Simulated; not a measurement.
The calculation used an electronic-structure code, DFT PBE, scalar-relativistic, plane waves, PAW, and for the lanthanide a 4f-in-core norm-conserving potential. All cells share a 690 eV cutoff and Γ-centred k meshes spaced about 0.3 Å⁻¹ or finer (0.25 for metals, 2π included). No spin polarisation.

All energies are static (0 K, no zero-point motion).

Compare these two cells of TbGa2, each relaxed at this level.

A.

```xyz
3
Lattice="1.9866 1.1469 5.2850 -1.9866 1.1469 5.2850 0.0000 -2.2939 5.2850" Properties=species:S:1:pos:R:3 pbc="T T T"
Tb    0.0000    0.0000    0.0000
Ga    0.0000    0.0000   12.5967
Ga    0.0000    0.0000    3.2581
```

B.

```xyz
3
Lattice="2.6275 1.5170 2.8465 -2.6275 1.5170 2.8465 0.0000 -3.0339 2.8465" Properties=species:S:1:pos:R:3 pbc="T T T"
Tb    0.0000    0.0000    4.2697
Ga    0.0000    0.0000    1.2671
Ga    0.0000    0.0000    7.2724
```

Question: Which would you expect to be lower, and how large is the difference?

Answer: A is lower, by 20 meV/atom. A has space group R-3m (No. 166), 24.1 Å³/atom and no gap on its mesh; B has space group R-3m (No. 166), 22.7 Å³/atom and no gap. Counting all near atoms (those within 1.25 times the shortest distance at each site; a plus sign parts nearer from farther groups), A has Tb 8, Ga 3+3 and B has Tb 8, Ga 1+7. The lower one is the more open, so pressure narrows the difference. In A, around Tb lie 6 Ga at 3.06 Å, 2 Ga at 3.26 Å and 6 Tb at 3.97 Å; around Ga lie 3 Ga at 2.60 Å, 3 Tb at 3.06 Å and 1 Tb at 3.26 Å. In B, Tb is surrounded by 8 Ga at 3.00–3.04 Å, 6 Ga at 4.05 Å and 6 Tb at 4.16 Å; around Ga lie 1 Ga at 2.53 Å, 4 Tb at 3.00–3.04 Å and 3 Ga at 3.05 Å. Both come from trial cells of a structure search, whose lowest cell (AlB2 type, P6/mmm, 21.0 Å³/atom) lies 0.32 eV/atom below the lower of the two. The part of the Crystallography Open Database at hand lists TbGa2 in space group No. 191, which no cell shown has.

For metals, differences of a few meV/atom aren't resolved. Cells relaxed within their symmetry can be saddle points. Some structure types and database cells were kept out of the candidates from the start, so a known form may be missing.

The lanthanide is trivalent by construction, without f bands, f moments or other valences.

Run times: 3 of the runs behind this (PBE cell relaxation; inputs of 3 atoms) needed 45 s to 2.1 min of wall time each, on one thread of Intel Xeon 6975P-C (Granite Rapids). Launch command: `dft run input.yaml --threads 1 --pin off --max-ram 2816MiB --backend cpu --events-out ev --progress --plain --runs-dir out`. The hosts were shared, so the times are rough. The program was a development build.
